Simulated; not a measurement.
Level of theory: DFT PBE, scalar-relativistic, plane waves, PAW. Settings: cutoff 420 eV, Γ-centred meshes spaced at most about 0.3 Å⁻¹, and about 0.25 Å⁻¹ or finer for metals (2π included), Gaussian smearing. No spin polarisation.

Each guess is relaxed in cell and atoms at zero pressure, on a coarse mesh first where it starts far from rest and then on a converged one. The steps can't lower the symmetry of the start, but it can rise. Energies are static (0 K, no zero-point motion).

Two unrelaxed guesses for Ta₂B₂O:

Guess 1.

```
Ta B O
1.0
     4.13671    0.00000    0.00000
    -2.06836    3.58250    0.00000
     0.00000    0.00000    3.84230
Ta B O
2 2 1
Direct
  0.33333 0.66667 0.26830
  0.66667 0.33333 0.73170
  0.00000 0.00000 0.37950
  0.00000 0.00000 0.62050
  0.00000 0.00000 0.00000
```

Guess 2.

```
Ta B O
1.0
    -1.81473    1.81473    4.59244
     1.81473   -1.81473    4.59244
     1.81473    1.81473   -4.59244
Ta B O
2 2 1
Direct
  0.50000 0.00000 0.50000
  0.00000 0.50000 0.50000
  0.75000 0.25000 0.50000
  0.25000 0.75000 0.50000
  0.50000 0.50000 0.00000
```

Task: Which guess leads to the lower structure, and by how much?

Result: Guess 1 ends lower, by 241 meV/atom. Guess 1: P-3m1 at 11.4 Å³/atom → P-3m1 at 13.3 Å³/atom; Guess 2: I4/mmm at 12.1 Å³/atom → I4/mmm at 15.2 Å³/atom. Counting B or Ta atoms around O (for each partner element, those within 1.25 times its shortest distance or 1.15 times the sum of covalent radii, where it is the nearest in units of that sum or under 1.3; a plus sign parts groups by distance over the sum of covalent radii), the end of guess 1 has O 2+6 and the end of guess 2 has O 4. The end of guess 1 holds B–B pairs (shortest 1.70 Å); in the end of guess 2 the shortest B–B distance is 2.88 Å. End of guess 1. Conventional cell: a = 4.118 Å, c = 4.537 Å. Ta is surrounded by 3 B at 2.39 Å, 3 Ta at 2.69 Å, 3 B at 2.80 Å and 3 O at 2.89 Å; B is surrounded by 1 O at 1.42 Å, 1 B at 1.70 Å, 3 Ta at 2.39 Å and 3 Ta at 2.80 Å; around O lie 2 B at 1.42 Å and 6 Ta at 2.89 Å. End of guess 2. Conventional cell: a = 4.075 Å, c = 9.171 Å. Around Ta lie 2 O at 2.04 Å, 2 B at 2.29 Å and 4 Ta at 2.88 Å; around B lie 2 Ta at 2.29 Å; O has 4 Ta at 2.04 Å.

Ends held by symmetry can be saddle points. Neither end is the lowest form computed: that has space group P2/m (No. 10) and lies 1.40 eV/atom below the better end. Even the lowest of the cells shown lies +0.34 eV/atom against the elements. Spin–orbit coupling, which can matter for Ta, is left out. Some candidate types were left out of the draw beforehand, so a known form may be missing.
